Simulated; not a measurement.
A plane-wave DFT run (scalar-relativistic PAW potentials unless the input names others): input and command.

```yaml
crystal:
  lattice:
    - [0.0, 3.7906180392, 3.7906180392]
    - [3.7906180392, 0.0, 3.7906180392]
    - [3.7906180392, 3.7906180392, 0.0]
  atoms:
    - { symbol: Mg, position: [0.0, 0.0, 0.0] }
    - { symbol: Te, position: [0.5, 0.5, 0.5] }
    - { symbol: Te, position: [0.25, 0.25, 0.25] }
    - { symbol: Te, position: [0.75, 0.75, 0.75] }
kpoints:
  mp_grid: { grid: [10, 10, 10] }
hamiltonian:
  xc: pbe
  pseudopotentials: { kind: nc }
scf:
  occupations: { method: gaussian, width: 0.1 }
  eigensolver: { kind: davidson }
output:
  forces: true
  eigenvalues: true
  stress: true
relax:
  adjacent_minimum: "off"
  f_tol: 0.1
  max_steps: 80
  cell: { stress_tol: 0.05 }
  max_displacement: 0.5
```

```bash
dft run input.yaml --threads 1 --pin off --max-ram 2560MiB --backend cpu --events-out ev --progress --plain --runs-dir out
```

Abridged log:
```
Pseudopotentials: kind: nc
Pseudopotential: Mg, nc, valence charge 10, recommended cutoff 1142.878222 eV (normal), Mg.nc.paw
Pseudopotential: Te, nc, valence charge 16, recommended cutoff 1120 eV (normal), Te.nc.paw
Functional definition: PBE
Crystal: 4 atoms, lattice volume = 108.933 Å³
Basis set: ecut = 1142.878222 eV, 9577 PW (Γ), exchange–correlation on 120×120×120 points (8 copies of the dense FFT grid, shifted against one another)
Bands: 35, of which v1, the nominal top of the filled ones, is band 29 counted from 1 (28 counted from 0)
Symmetry: 48 space group operations
Space group: Fm-3m (ITA 225), of the structure as read, at distance tolerance 4.8e-5 Å
k-points: 47 of 1000
Initial density: superposition of atomic densities (chi_scale 0.1, normalization cell, long waves kept (reshape's long-wave potential 0.00 eV rms))
Initial wavefunctions: pseudopotential atomic-orbital guess
Functional: x = pbe(κ = 0.804, μ = 0.21951497), c = pbe(β = 0.06672455)
SCF iter   1: F=—  HF=-10506.787380 eV  |F-HF|=—  |Δ(HF+E_count)|=         —  Δρ=3.05e-2  dr2=1.29e0  ethr=1.00e-1  ⟨swp⟩=6.5  Hψ=5582  notcnv=0
SCF iter   2: F=—  HF=-10506.519471 eV  |F-HF|=—  |Δ(HF+E_count)|=   2.68e-1  Δρ=1.49e-2  dr2=3.80e-1  ethr=2.23e-3  ⟨swp⟩=4.6  Hψ=3790  notcnv=0  defer=6
SCF iter   3: F=—  HF=-10506.411251 eV  |F-HF|=—  |Δ(HF+E_count)|=   1.08e-1  Δρ=4.03e-3  dr2=7.79e-3  ethr=1.30e-5  ⟨swp⟩=4.0  Hψ=7572  notcnv=0  defer=1
SCF iter   4: F=—  HF=-10506.409984 eV  |F-HF|=—  |Δ(HF+E_count)|=   1.27e-3  Δρ=1.11e-3  dr2=2.94e-4  ethr=1.30e-5  ⟨swp⟩=3.2  Hψ=3607  notcnv=0  defer=1
SCF iter   5: F=—  HF=-10506.409290 eV  |F-HF|=—  |Δ(HF+E_count)|=   6.94e-4  Δρ=1.63e-4  dr2=2.36e-5  ethr=5.07e-7  ⟨swp⟩=3.0  Hψ=3467  notcnv=0
SCF iter   6: F=—  HF=-10506.409088 eV  |F-HF|=—  |Δ(HF+E_count)|=   2.03e-4  Δρ=9.16e-5  dr2=2.94e-6  ethr=4.06e-8  ⟨swp⟩=3.6  Hψ=4133  notcnv=0
SCF iter   7: F=-10506.409088 eV  HF=-10506.409088 eV  |F-HF|=1.98e-8  |Δ(HF+E_count)|=   1.91e-7  Δρ=1.05e-5  dr2=5.07e-8  ethr=5.07e-9  ⟨swp⟩=3.0  Hψ=3498  notcnv=0
the search or the solves at the SCF's close seem to have found levels that the self-consistency loop had missed (the run counts 2). By its estimate they hold under 1e-12 electrons; where the run keeps them, the occupations were computed again with them
SCF 1 converged in 7 iterations: F = -10506.409088 eV  dr2 = 5.07e-8
  Residual-converged pass: ⟨swp⟩=5.4  Hψ=5518  notcnv=0  max |occ|·‖R‖ = 6.6e-6 eV (tolerance 6.7e-6 eV) dr2=5.05e-8  max |Δocc| = 9.7e-8
relax step   1: F+E_penalty+E_count = -10506.40908774 eV  Δ(F+E_penalty+E_count) = +0.000e0 eV  max|allowed force component| = 3.932e-17 eV/Å  Δτ_max = 0.0000 Å  P = +0.312 GPa  Ω = 108.933 Å³  (7 SCF iters, dr2 threshold 1.00e-7 eV, accepted)
Crystal: 4 atoms, lattice volume = 109.794 Å³
Initial density: handed on by an earlier stage of this run
Initial wavefunctions: those handed on with the density
SCF iter   1: F=—  HF=-10506.409952 eV  |F-HF|=—  |Δ(HF+E_count)|=         —  Δρ=2.57e-4  dr2=2.38e-4  ethr=1.72e-6  ⟨swp⟩=5.3  Hψ=9555  notcnv=0
   ...
SCF iter   2: F=—  HF=-10506.409701 eV  |F-HF|=—  |Δ(HF+E_count)|=   2.16e-4  Δρ=2.67e-5  dr2=2.53e-6  ethr=1.05e-8  ⟨swp⟩=2.0  Hψ=3040  notcnv=0
SCF iter   3: F=—  HF=-10506.409700 eV  |F-HF|=—  |Δ(HF+E_count)|=   8.00e-7  Δρ=6.77e-6  dr2=8.16e-8  ethr=1.38e-10  ⟨swp⟩=3.4  Hψ=6575  notcnv=0
SCF iter   4: F=-10506.409700 eV  HF=-10506.409700 eV  |F-HF|=1.55e-9  |Δ(HF+E_count)|=   2.98e-8  Δρ=1.85e-6  dr2=4.22e-9  ethr=1.38e-10  ⟨swp⟩=3.2  Hψ=3344  notcnv=0
SCF 3 converged in 4 iterations: F = -10506.409700 eV  dr2 = 4.22e-9
  Residual-converged pass: ⟨swp⟩=4.9  Hψ=4981  notcnv=0  max |occ|·‖R‖ = 2.0e-6 eV (tolerance 2.0e-6 eV) dr2=4.21e-9  max |Δocc| = 1.0e-10
relax step   3: F+E_penalty+E_count = -10506.40969999 eV  Δ(F+E_penalty+E_count) = -4.373e-5 eV  max|allowed force component| = 5.435e-17 eV/Å  Δτ_max = 0.0000 Å  P = -0.001 GPa  Ω = 109.652 Å³  energy of the carried Pulay correction = -8.105e-5 eV  (4 SCF iters, dr2 threshold 9.39e-9 eV, accepted)
Initial wavefunctions: pseudopotential atomic-orbital guess (no wavefunctions were taken with the density)
SCF iter   1: F=—  HF=-10506.410000 eV  |F-HF|=—  |Δ(HF+E_count)|=         —  Δρ=1.26e-5  dr2=1.38e-8  ethr=1.53e-7  ⟨swp⟩=13.7  Hψ=17626  notcnv=2  reapply=46
SCF iter   2: F=—  HF=-10506.409786 eV  |F-HF|=—  |Δ(HF+E_count)|=   2.14e-4  Δρ=6.67e-6  dr2=4.93e-9  ethr=2.38e-11  ⟨swp⟩=6.1  Hψ=6757  notcnv=0
SCF iter   3: F=—  HF=-10506.409786 eV  |F-HF|=—  |Δ(HF+E_count)|=   1.20e-9  Δρ=1.19e-6  dr2=5.71e-10  ethr=8.50e-12  ⟨swp⟩=2.0  Hψ=3041  notcnv=0
SCF iter   4: F=—  HF=-10506.409786 eV  |F-HF|=—  |Δ(HF+E_count)|=  1.02e-10  Δρ=7.34e-7  dr2=1.62e-10  ethr=1.07e-12 (applied; sched 1.00e-12)  ⟨swp⟩=2.7  Hψ=3108  notcnv=0
SCF iter   5: F=-10506.409786 eV  HF=-10506.409786 eV  |F-HF|=3.64e-12  |Δ(HF+E_count)|=  4.00e-11  Δρ=2.02e-7  dr2=6.76e-12  ethr=1.00e-12  ⟨swp⟩=2.0  Hψ=3040  notcnv=0
SCF 4 converged in 5 iterations: F = -10506.409786 eV  dr2 = 6.76e-12
  Residual-converged pass: ⟨swp⟩=5.2  Hψ=5242  notcnv=0  max |occ|·‖R‖ = 1.3e-7 eV (tolerance 1.3e-7 eV) dr2=7.75e-12  max |Δocc| = 1.5e-12
SCF converged after 5 iterations
Free energy (F): -10506.409786 eV
Harris-Foulkes:  -10506.409786 eV  (|F-HF|=3.64e-12)
Internal energy: -10506.391627 eV  (E = F + TS)
E sigma→0 (E₀):  -10506.400706 eV
Entropy (-TS):   -0.018159 eV (-4.540 meV/atom)
Fermi energy:    9.990962 eV
--- Forces (eV/Å), atoms counted from 1 ---
  atom   1  Mg     0.00000000     0.00000000     0.00000000
  atom   2  Te     0.00000000     0.00000000     0.00000000
  atom   3  Te     0.00000000     0.00000000     0.00000000
  atom   4  Te     0.00000000     0.00000000     0.00000000
--- Stress (GPa, compression-positive) ---
        0.000384       0.000000       0.000000
        0.000000       0.000384       0.000000
        0.000000       0.000000       0.000384
  P = ⅓ Tr σ = 0.0004 GPa (0.004 kbar)
--- Relaxed structure (3 steps of the walk, 3 accepted, 1 SCFs on fresh bases) ---
  F+E_penalty+E_count = -10506.40978590 eV   max|allowed force component| = 4.742e-17 eV/Å   (the final SCF, on the basis selected at the relaxed cell)
  cell:  # Å, volume = 109.6515 Å³
    - [0.0, 3.79893246, 3.79893246]
    - [3.79893246, 0.0, 3.79893246]
    - [3.79893246, 3.79893246, 0.0]
  atoms:
    - { symbol: Mg, position: [0.0, 0.0, 0.0] }
    - { symbol: Te, position: [0.5, 0.5, 0.5] }
    - { symbol: Te, position: [0.25, 0.25, 0.25] }
    - { symbol: Te, position: [0.75, 0.75, 0.75] }
```

Apart from outputs and empty bands, the input differs from a reference run on usual settings in hamiltonian.pseudopotentials: not typed → {"kind": "nc"}; scf.eigensolver.kind: not typed → "davidson"; relax.f_tol: 0.01 → 0.1; relax.max_displacement: not typed → 0.5; basis.ecutwfc: 420 → not typed. The reference, at the same start, ended its own course with a relaxed volume of 27.40 Å³/atom, pressure 0.00 GPa, largest force 0.000 eV/Å, no gap on the mesh. This run converged in 20 SCF iterations over all its steps (reference: 21) with a total energy on another zero, a relaxed volume of 27.41 Å³/atom, pressure 0.00 GPa, largest force 0.000 eV/Å, no gap on the mesh.

Time: 3.9 min on 1 thread of AMD EPYC 7R43 64-Core Processor (Zen 3), with other jobs on the host, peak memory 0.83 GiB.